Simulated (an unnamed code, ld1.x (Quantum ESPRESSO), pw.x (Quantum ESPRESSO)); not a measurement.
silver (Ag): does the TM potential hold in the solid?

- Element: silver (Ag)
- Generator: ld1.x (Quantum ESPRESSO) 7.5
- Type: norm-conserving Troullier–Martins (Kleinman–Bylander form)
- Functional: LDA (PW92)
- Relativity: scalar-relativistic
- Frozen core: [Kr]
- Valence charge: 11
- Reference configuration: 4d10 5s1 5p0
- Partial waves: 5s (bound): rc 2.10 bohr; 5p (bound, empty): rc 3.70 bohr; 4d (bound): rc 1.55 bohr
- Local potential: all-electron potential smoothed inside 2.10 bohr (lloc = -2)
- Core correction: a·sin(br)/r model core inside 1.30 bohr

Atomic tests: cutoffs needed: 70 Ry and 100 Ry (the cutoffs (Ry, on a coarse ladder) from which the occupation-weighted sum of valence levels, in a spherical-Bessel basis at the reference potential, stays within 10 and 1 mRy of its value at 400 Ry); ghost test: no extra level below or beside the all-electron valence levels (s, p, d, f tested) (spherical-Bessel basis up to 400 Ry, 20 bohr box); largest excitation error: -410 meV (all-electron minus pseudo) for 4d8 5s0 5p0, out of 7 test configurations.

Crystal test: bcc Ag in pw.x 7.5, no spin, 14³ k-points, Fermi–Dirac smearing 0.01 Ry, cutoffs 120/480 Ry. The reference is all-electron LAPW (unnamed code) with the same functional, mesh and smearing; V0 and B0 come from Birch–Murnaghan fits to the pressures at five volumes. Errors are pseudo minus all-electron; Δ is the rms difference of the E(V) curves that follow from these fits, minima aligned, over ±6 % about the mean V0. Mesh and smearing are coarse, so the numbers serve the comparison and aren't converged zero-temperature values; the lattice is a test structure that the element need not adopt.

```json
{"V (Å³/atom)": "15.388", "P all-electron (GPa)": "7.14", "P pseudo (GPa)": "9.45"}
{"V (Å³/atom)": "15.793", "P all-electron (GPa)": "2.93", "P pseudo (GPa)": "4.95"}
{"V (Å³/atom)": "16.198", "P all-electron (GPa)": "-0.64", "P pseudo (GPa)": "1.14"}
{"V (Å³/atom)": "16.603", "P all-electron (GPa)": "-3.65", "P pseudo (GPa)": "-2.09"}
{"V (Å³/atom)": "17.008", "P all-electron (GPa)": "-6.19", "P pseudo (GPa)": "-4.82"}
```

All-electron: a0 = 3.183 Å (V0 = 16.12 Å³/atom), B0 = 134.5 GPa.

Pseudopotential: mean pressure error (GPa): +1.81; a0 (Å): 3.197; a0 error (%): +0.44; B0 error (%): -0.6; Δ (meV/atom): 6.3. The largest radius (3.70 bohr) exceeds half the bond length (2.61 bohr), so the spheres overlap, which is one possible source of error among others.

Problem. At the middle volume, how do free energy and pressure move when the wave cutoff is lowered (ecutrho kept at four times it)?

Solution.

```tsv
cutoff (Ry)	shift of F (meV/atom)	shift of P (GPa)
54	+1247.7	-75.90
72	+36.5	-3.03
96	+12.2	-0.10
```

The run at the middle volume (104 k-points, 8 iterations) took about 43 s on one core of a shared host (Neoverse-V1, 32 threads, 247 GiB, load 13).
